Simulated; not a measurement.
**I started on an O site in cubic perovskite BaTiO3, 40 atoms, charge +1**

All numbers come from an electronic-structure code (PAW, plane waves, no spin–orbit coupling) at the single k point (¼, ¼, ¼) without its symmetry partners. The atoms were relaxed with PBEsol in a fixed cell; other functionals are single points on those atoms unless said otherwise. The valence top and gap of the host come from its small cell on a dense mesh, with the band extrema sought between the mesh points, lined up by the mean potential, PBEsol gap 1.81 eV, HSE06 gap 3.27 eV, r²SCAN gap 2.22 eV. The charge correction uses an assumed dielectric constant of 300.

Cell: a = 7.940 Å, b = 7.940 Å, c = 7.940 Å, α = 90.00°, β = 90.00°, γ = 90.00°.

Nearest atoms after relaxation, from the placed atom (for vacancies from the middle of the vacant sites): Ti at 2.39 Å, Ti at 2.39 Å, O at 2.77 Å, O at 2.78 Å, O at 2.78 Å, O at 2.79 Å, Ba at 2.87 Å, Ba at 3.00 Å.

Chemical potentials μ are those of reference phases of the elements at zero temperature by the same functional (the usual solids, diamond for C, grey Sn, and the molecules H2, N2, O2, F2, Cl2, Br2 and S8).

```
functional  E(defect) − E(host) − Σ nμ + q·E_VBM (eV)  monopole (eV)  alignment (eV)  formation energy at E_F = VBM (eV)  moment (μB)            wall time, shared host
    PBEsol                                       7.03           0.01            0.10                                7.14  0 (no spin)  16 s on NVIDIA H100 (relaxation)
     HSE06                                       6.63           0.01            0.11                                6.75  0 (no spin)               24 s on NVIDIA H100
    r²SCAN                                       8.05           0.01            0.11                                8.17  0 (no spin)    41 s on 2 threads of EPYC 7R13
```

(1) How does the monopole term follow by hand for this cubic cell?

HSE06 one-electron levels near the gap (the ten most localised at most), from the host's valence top, not corrected for the charge's images:

```
level (eV)  spin  filling  atoms sharing it  element of the atom with most weight
     -0.27  both     2.00              18.1                                spread
     -0.12  both     2.00              17.0                                spread
      0.04  both     2.00              20.5                                spread
      0.12  both     2.00              15.9                                spread
      0.12  both     2.00              20.2                                spread
      0.20  both     2.00              18.8                                spread
      0.28  both     2.00              19.8                                spread
      0.33  both     2.00              12.4                                spread
      0.81  both     2.00               9.6                                     I
      0.88  both     2.00               8.6                                     I
```

r²SCAN one-electron levels near the gap (the ten most localised at most), from the host's valence top, not corrected for the charge's images:

```
level (eV)  spin  filling  atoms sharing it  element of the atom with most weight
     -0.22  both     2.00              17.9                                spread
     -0.10  both     2.00              16.8                                spread
      0.07  both     2.00              20.7                                spread
      0.14  both     2.00              19.1                                spread
      0.15  both     2.00              15.5                                spread
      0.22  both     2.00              19.1                                spread
      0.28  both     2.00              15.6                                spread
      0.31  both     2.00              20.5                                spread
      0.71  both     2.00              11.5                                     I
      0.77  both     2.00              10.0                                     I
```

All elements are taken at their own reference at once; growth conditions shift these energies, within the limits that competing phases set.

The ideal cubic host may itself distort, and that gain is in these energies.

One k point and a cell of this size can leave errors of several tenths of an eV in such numbers.

Results:

(1) q²·α·e²/(4πε₀)/(2εL) with the Madelung constant α = 2.837 and e²/4πε₀ = 14.40 eV·Å: 1 × 2.837 × 14.40 / (2 × 300 × 7.940) = 0.01 eV.
